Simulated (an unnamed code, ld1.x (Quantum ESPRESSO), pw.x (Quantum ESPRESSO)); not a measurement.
## What a changed setting does to a pw.x run (sc H)

Potential: norm-conserving RRKJ (Kleinman–Bylander form), ld1.x (Quantum ESPRESSO) 7.5, PBE; core none, reference 1s1; waves: 1s (bound): rc 1.15 bohr; 2p channel at 0.2 Ry: rc 1.05 bohr; local part: all-electron potential smoothed inside 1.00 bohr (lloc = -2); core correction: none; rho0 0.01.

The reference run (k-mesh 18³, cutoffs 145/580 Ry, Fermi–Dirac 0.01 Ry, mixing_beta 0.4, conv_thr 1e-9, no spin) gives 1.44 GPa at 3.057 Å³/atom, where all-electron LAPW gives 1.13 GPa. This run, with its own iteration cap, changes input_dft to sla+noc, a wrong or extreme entry chosen on purpose.

```
&control
  calculation='scf', prefix='x', pseudo_dir='./', outdir='./tmp', tstress=.true., disk_io='none'
/
&system
  ibrav=0, nat=1, ntyp=1, ecutwfc=145, ecutrho=580, nbnd=7,
  occupations='smearing', smearing='fd', degauss=0.01, input_dft='sla+noc'
/
&electrons
  conv_thr=1e-09, mixing_beta=0.4, electron_maxstep=70
/
ATOMIC_SPECIES
H 1.0 H.UPF
CELL_PARAMETERS angstrom
  1.45132657 0.00000000 0.00000000
  0.00000000 1.45132657 0.00000000
  0.00000000 0.00000000 1.45132657
ATOMIC_POSITIONS crystal
H 0.0000 0.0000 0.0000
K_POINTS automatic
18 18 18 0 0 0
```

```bash
pw.x < H.scf.in > H.scf.out
```

Problem. How does the run end?

Solution. It converges in 4 iterations; the free energy moves by +1.45 eV/atom and the pressure by +7.12 GPa. The functional is no longer that of the file, so the result is not meaningful.

```
Exchange-correlation= SLA+NOC
     Message from routine setup:
     using ibrav=0 with symmetry is DISCOURAGED, use correct ibrav instead
     lattice parameter (alat)  =       2.7426  a.u.
     unit-cell volume          =      20.6297 (a.u.)^3
     number of electrons       =         1.00
     number of Kohn-Sham states=            7
     kinetic-energy cutoff     =     145.0000  Ry
     charge density cutoff     =     580.0000  Ry
     scf convergence threshold =      1.0E-09
     Exchange-correlation= SLA+NOC
     number of k points=   220  Fermi-Dirac smearing, width (Ry)=  0.0100
     iteration #  1     ecut=   145.00 Ry     beta= 0.40
     total energy              =      -0.97548226 Ry
     estimated scf accuracy    <       0.00007611 Ry
     iteration #  2     ecut=   145.00 Ry     beta= 0.40
     total energy              =      -0.97549748 Ry
     estimated scf accuracy    <       0.00002763 Ry
     iteration #  3     ecut=   145.00 Ry     beta= 0.40
     total energy              =      -0.97549784 Ry
     estimated scf accuracy    <          5.3E-09 Ry
     iteration #  4     ecut=   145.00 Ry     beta= 0.40
     the Fermi energy is     4.5072 ev
!    total energy              =      -0.97549784 Ry
     estimated scf accuracy    <          8.6E-11 Ry
     smearing contrib. (-TS)   =      -0.00046754 Ry
     The total energy is F=E-TS. E is the sum of the following terms:
     one-electron contribution =       0.60065279 Ry
     hartree contribution      =       0.02183935 Ry
     xc contribution           =      -0.56299775 Ry
     ewald contribution        =      -1.03452469 Ry
     convergence has been achieved in   4 iterations
          total   stress  (Ry/bohr**3)                   (kbar)     P=       85.64
     Message from routine punch:
     Nothing written, as per user request (disk_io='none')
```

The run took about 7.4 s on one core of a shared host (Neoverse-V1, 32 threads, 247 GiB, load 23).
